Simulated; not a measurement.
## Relaxing rhodium (simple cubic)

The calculation used DFT, revPBE, plane waves (420 eV) with PAW, scalar-relativistic. The PAW files were generated under PBE, with cores re-solved for the functional.

k-point mesh 13×13×13, Fermi-Dirac smearing 0.1 eV, no spin polarisation. Cell and atoms relax.

Starting structure:

```yaml
crystal:
  lattice:
    - [2.4580591709, 0.0, 0.0]
    - [0.0, 2.4580591709, 0.0]
    - [0.0, 0.0, 2.4580591709]
  atoms:
    - { symbol: Rh, position: [0.0, 0.0, 0.0] }
hamiltonian:
  xc: revpbe
  pseudopotentials:
    kind: paw
    paw:
      Rh: "pseudopotentials/Rh.paw"
basis:
  ecutwfc: 420
  fft_grid_basis: typed
kpoints:
  mp_grid: { grid: [13, 13, 13], shift: [0, 0, 0] }
magnetization:
  spin_polarized: false
scf:
  occupations: { method: fermi_dirac, width: 0.1 }
relax:
  max_steps: 60
  f_tol: 0.01
  cell: {}
```

**Question.** The pressure at the start is 25.1 GPa. By how much does the volume change?

**Answer.** From 14.85 to 16.60 Å³ per atom, 11.8 %. The final cell has a = 2.551 Å.

**Question.** How much energy does the relaxation gain?

**Answer.** 122.0 meV per atom.

The revPBE relaxation behind this took 2.3 s (wall time) on 2 threads (processor not recorded). The program was a development build.
